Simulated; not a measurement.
Input

```yaml
crystal:
  lattice:
    - [0.0, 1.971450689, 1.971450689]
    - [1.971450689, 0.0, 1.971450689]
    - [1.971450689, 1.971450689, 0.0]
  atoms:
    - { symbol: Zn, position: [0.0, 0.0, 0.0] }
hamiltonian:
  xc: pbesol
  pseudopotentials:
    kind: paw
    paw:
      Zn: "pseudopotentials/Zn.paw"
basis:
  ecutwfc: 420
  fft_grid_basis: typed
kpoints:
  mp_grid: { grid: [16, 16, 16], shift: [0, 0, 0] }
magnetization:
  spin_polarized: false
scf:
  occupations: { method: fermi_dirac, width: 0.1 }
  lower_state_search: "off"
output:
  stress: true
```

Output

```
Warning: the record states the generating functional pbe (its physics header spells it `PBE`), which answers neither for hamiltonian.xc's functional nor for the pbesol family's — results may be inconsistent (PPs are generated against a specific XC)
Engine: dft, x86_64-unknown-linux-gnu
Pseudopotentials: kind: paw
Pseudopotential: Zn, paw, valence charge 12, recommended cutoff 420 eV (normal) 
Functional definition: PBEsol
  exchange = pbesol_x
  correlation = pbesol_c
Crystal: 1 atoms, lattice volume = 15.325 Å³
Basis set: ecut = 420 eV, 307 PW (Γ)
Bands: 10, of which v1, the nominal top of the filled ones, is band 6 counted from 1 (5 counted from 0)
Symmetry: 48 space group operations
Space group: Fm-3m (ITA 225), of the structure as read, at distance tolerance 2.5e-5 Å
k-points: 145 of 4096
Non-local potential: Zn, projectors of the file, l = 0: 2, l = 1: 2, l = 2: 3, l = 3: 1
PAW form: soft (Blöchl's): semilocal exchange-correlation on the pseudo side does not see the compensation charge
PAW frozen core: Zn, regenerated for the run's functional, and the local potential with it (the file was generated under x = pbe(κ = 0.804, μ = 0.2195149727645171), c = pbe(β = 0.06672455060314922))
PAW one-centre angular grid: Zn, 590 points (default); XC on 64 Gauss nodes
Initial density: superposition of atomic densities (neutral atoms: chi_scale 0, normalization atom), corrected by the library's trained network
Initial wavefunctions: pseudopotential atomic-orbital guess
Functional: x = pbesol(κ = 0.804, μ = 0.12345679012345678), c = pbesol(β = 0.046)
SCF iter   1: F=—  HF=-3280.858838 eV  |F-HF|=—  |Δ(HF+E_count)|=         —  Δρ=3.48e-3  dr2=8.29e-4  ethr=1.77e-3  ⟨swp⟩=4.7  Hψ=9214  notcnv=0
SCF iter   2: F=—  HF=-3280.858294 eV  |F-HF|=—  |Δ(HF+E_count)|=   5.44e-4  Δρ=6.38e-4  dr2=4.54e-5  ethr=6.91e-6  ⟨swp⟩=2.0  Hψ=3465  notcnv=0
SCF iter   3: F=—  HF=-3280.858251 eV  |F-HF|=—  |Δ(HF+E_count)|=   4.28e-5  Δρ=6.76e-4  dr2=2.62e-5  ethr=3.79e-7  ⟨swp⟩=2.0  Hψ=2322  notcnv=0
SCF iter   4: F=—  HF=-3280.858259 eV  |F-HF|=—  |Δ(HF+E_count)|=   7.91e-6  Δρ=3.25e-4  dr2=9.94e-6  ethr=2.18e-7  ⟨swp⟩=2.0  Hψ=2303  notcnv=0
SCF iter   5: F=—  HF=-3280.858257 eV  |F-HF|=—  |Δ(HF+E_count)|=   2.33e-6  Δρ=2.15e-4  dr2=4.20e-6  ethr=8.28e-8  ⟨swp⟩=1.0  Hψ=1453  notcnv=0
SCF iter   6: F=—  HF=-3280.858255 eV  |F-HF|=—  |Δ(HF+E_count)|=   1.52e-6  Δρ=4.37e-5  dr2=1.73e-7  ethr=3.50e-8  ⟨swp⟩=2.4  Hψ=2291  notcnv=0
SCF iter   7: F=-3280.858255 eV  HF=-3280.858255 eV  |F-HF|=2.42e-9  |Δ(HF+E_count)|=   5.96e-8  Δρ=5.21e-6  dr2=2.36e-9  ethr=8.33e-10  ⟨swp⟩=4.0  Hψ=4621  notcnv=0
SCF 1 converged in 7 iterations: F = -3280.858255 eV  dr2 = 2.36e-9
SCF converged after 7 iterations
Free energy (F): -3280.858255 eV
Harris-Foulkes:  -3280.858255 eV  (|F-HF|=2.42e-9)
Internal energy: -3280.845202 eV  (E = F + TS)
E sigma→0 (E₀):  -3280.851729 eV
Entropy (-TS):   -0.013053 eV (-13.053 meV/atom)
Fermi energy:    10.711664 eV
--- Per-component energies (eV) ---
  E_band       = 46.326059
  E_kinetic    = 130.955661
  E_local      = -1537.625291  (includes V_loc(G=0)·N_el)
  E_nonlocal   = 612.110623
  E_hartree    = 642.674109
  E_xc         = -136.070538
  E_vxc        = -52.966797  (∫ρ·V_xc dr)
  E_paw        = -1788.110584  (= ΣΔE_a)
  E_vpaw       = -391.493493  (= ΣTr[D̂ρ^β])
  E_aug_tail   = -0.000361  (compensation charges beyond the density's cutoff)
  E_ewald      = -1205.576176
  E_core_change = 0.797355  (= ΣΔE_core)
  E_smearing   = -0.013053  (= −TS)
  E_closure    = -0.000000  (closes the sum)
  Σ components = -3280.858255   (vs F -3280.858255, Δ=0.00e0)
--- Stress (GPa, compression-positive) ---
       -5.653369      -0.000000      -0.000000
       -0.000000      -5.653369      -0.000000
       -0.000000       0.000000      -5.653369
  P = ⅓ Tr σ = -5.6534 GPa (-56.534 kbar)
```

The PBEsol equation of state behind this took 1.2 s of wall time on 2 threads of Intel Xeon Platinum 8488C (Sapphire Rapids). The host was shared, so the time is rough. The program was a development build.
